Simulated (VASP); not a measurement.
# Pt: convergence, self-consistent run

Pt, Fm-3m (no. 225), 1 atom in the cell. TPSS; PAW potentials Pt (PBE set). VASP 6.6.1.

Wanted: energy within 1 meV/atom.

What the run is for: comparing ways to reach the ground state.

POSCAR:
```
Pt
1.0
    0.0000000000      1.9609000000      1.9609000000
    1.9609000000      0.0000000000      1.9609000000
    1.9609000000      1.9609000000      0.0000000000
Pt
1
Direct
    0.0000000000      0.0000000000      0.0000000000
```

## Way to the ground state

| Way to the ground state | Energy less reference (meV/atom) | Time (s) |
|---|---|---|
| plain run (ALGO Normal) | 0.0 | 18 |
| PBE orbitals, then all bands at once (ALGO All, ISEARCH 1) (time of both runs) | 0.0 | 16 |
| PBE orbitals, then ALGO Normal (time of both runs) | 0.0 | 13 |
| ALGO Fast | 0.0 | 24 |
| all bands at once from scratch | 0.0 | 19 |
| PBE orbitals, then damped steps (TIME 0.2) (time of both runs) | 0.0 | 22 |
| PBE orbitals, then damped steps (TIME 0.5) (time of both runs) | 0.0 | 16 |
| linear mixing | 0.0 | 16 |
| slow linear mixing | 0.0 | 22 |
| more empty bands | 0.0 | 37 |
| kinetic-energy density not mixed (LMIXTAU F) | 0.0 | 14 |

Chosen: plain run (ALGO Normal); no other choice that stays within the tolerance saves 30 % of the time.

## The input

INCAR:
```
SYSTEM = Pt
METAGGA  = TPSS           ! meta-GGA
ISMEAR   = 1              ! smearing method
SIGMA    = 0.1            ! smearing width, eV
LWAVE    = .FALSE.        ! write WAVECAR
LCHARG   = .FALSE.        ! write CHGCAR
ISIF     = 2              ! what is computed and relaxed
NELM     = 100            ! most SCF steps
ALGO     = Normal         ! electronic algorithm
PREC     = Accurate       ! precision mode
LASPH    = .TRUE.         ! aspherical terms in the spheres
LREAL    = .FALSE.        ! projectors in reciprocal space
EDIFF    = 1E-6           ! SCF threshold, eV
GGA_COMPAT= .FALSE.      
ENCUT    = 440            ! plane-wave cutoff, eV
LMIXTAU  = .TRUE.        
```

KPOINTS:
```
k-points
0
Gamma
  12 12 12
```

Commands:
```
cat potpaw_PBE.64/Pt/POTCAR > POTCAR
mpirun -np 1 vasp_std > vasp.out
```

The chosen input took VASP 6.6.1 18 s on 1 core (Intel Xeon 6975P-C (Granite Rapids)), a shared host.
